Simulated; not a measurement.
Method: DFT PBE, scalar-relativistic, plane waves, PAW. Settings: cutoff 420 eV, Γ-centred meshes spaced at most about 0.3 Å⁻¹, and about 0.25 Å⁻¹ or finer for metals (2π included), Gaussian smearing. No spin polarisation in the final relaxations.

Each of these unrelaxed guesses is relaxed in cell and atoms within its symmetry. A guess keeps its type if space group and coordination stay and the shape of the cell changes little (axis ratios within about 15 %, angles within 6°); the volume may change.

1. Al3V2N5 (collinear spin from parallel moments)

```cif
data_structure
_symmetry_space_group_name_H-M 'P-6m2'
_symmetry_Int_Tables_number 187
_cell_length_a 3.1114
_cell_length_b 3.1114
_cell_length_c 15.0306
_cell_angle_alpha 90.000
_cell_angle_beta 90.000
_cell_angle_gamma 120.000
_cell_volume 126.02
loop_
_atom_site_label
_atom_site_type_symbol
_atom_site_symmetry_multiplicity
_atom_site_Wyckoff_symbol
_atom_site_fract_x
_atom_site_fract_y
_atom_site_fract_z
_atom_site_occupancy
Al1 Al 1 e 0.66667 0.33333 0.00000 1
Al2 Al 2 i 0.66667 0.33333 0.40000 1
V1 V 2 i 0.66667 0.33333 0.20000 1
N1 N 2 h 0.33333 0.66667 0.10000 1
N2 N 2 h 0.33333 0.66667 0.30000 1
N3 N 1 d 0.33333 0.66667 0.50000 1
```

2. Ga2GeSe3

```cif
data_structure
_symmetry_space_group_name_H-M 'P-4m2'
_symmetry_Int_Tables_number 115
_cell_length_a 3.8980
_cell_length_b 3.8980
_cell_length_c 8.4697
_cell_angle_alpha 90.000
_cell_angle_beta 90.000
_cell_angle_gamma 90.000
_cell_volume 128.69
loop_
_atom_site_label
_atom_site_type_symbol
_atom_site_symmetry_multiplicity
_atom_site_Wyckoff_symbol
_atom_site_fract_x
_atom_site_fract_y
_atom_site_fract_z
_atom_site_occupancy
Ga1 Ga 2 g 0.50000 0.00000 0.26261 1
Ge1 Ge 1 a 0.00000 0.00000 0.00000 1
Se1 Se 2 g 0.50000 0.00000 0.62505 1
Se2 Se 1 b 0.50000 0.50000 0.00000 1
```

3. Be2CdO3

```cif
data_structure
_symmetry_space_group_name_H-M 'R-3m:H'
_symmetry_Int_Tables_number 166
_cell_length_a 4.7994
_cell_length_b 4.7994
_cell_length_c 11.0379
_cell_angle_alpha 90.000
_cell_angle_beta 90.000
_cell_angle_gamma 120.000
_cell_volume 220.19
loop_
_atom_site_label
_atom_site_type_symbol
_atom_site_symmetry_multiplicity
_atom_site_Wyckoff_symbol
_atom_site_fract_x
_atom_site_fract_y
_atom_site_fract_z
_atom_site_occupancy
Be1 Be 6 c 0.33333 0.66667 0.29254 1
Cd1 Cd 3 a 0.00000 0.00000 0.00000 1
O1 O 9 d 0.83333 0.16667 0.16667 1
```

Q: Which keep their type?

A: Guess 1 keeps its type.

```tsv
guess	kept	start group	end group	V start (Å³/atom)	V end	b/a and c/a, end over start	nearest neighbours start	nearest neighbours end
1	yes	P-6m2	P-6m2	12.6	8.8	1.00, 0.96	Al 6, N 6, V 6	Al 6, N 6, V 6
2	no	P-4m2	P-4m2	21.4	25.4	1.00, 1.25	Ga 9, Ge 8, Se 5/8	Ga 5, Ge 4, Se 4/5
3	no	R-3m	R-3m	12.2	15.1	1.00, 0.95	Be 16, Cd 6, O 6	Be 3, Cd 8, O 2
```

Neighbours count within 15 % of an atom's shortest distance; end groups are read at 0.02 Å (0.05 Å in metals).

Weakly bound directions are ill-defined at this level, which has no dispersion term (Ga2GeSe3 P-4m2). A magnetic state wasn't ruled out in cells without spin, among them Be2CdO3 R-3m. Trial moments died out on the coarse mesh in Al3V2N5 P-6m2; another magnetic start might hold. Cells relaxed within their symmetry can be saddle points.

In counts of neighbours, a slash parts the counts of unlike sites.

Wall-clock times, where recorded: PBE single point (10 atoms), 29 s; PBE cell relaxation (3 runs, 6 to 10 atoms), 3 to 6.8 min each. They ran on one thread of various AMD EPYC and Intel Xeon processors. Launch command: `dft run input.yaml --threads 1 --pin off --max-ram 2560MiB --backend cpu --events-out ev --progress --plain --runs-dir out`. The times give a sense of scale, and aren't a controlled comparison. The hosts were shared, and the program was a development build.
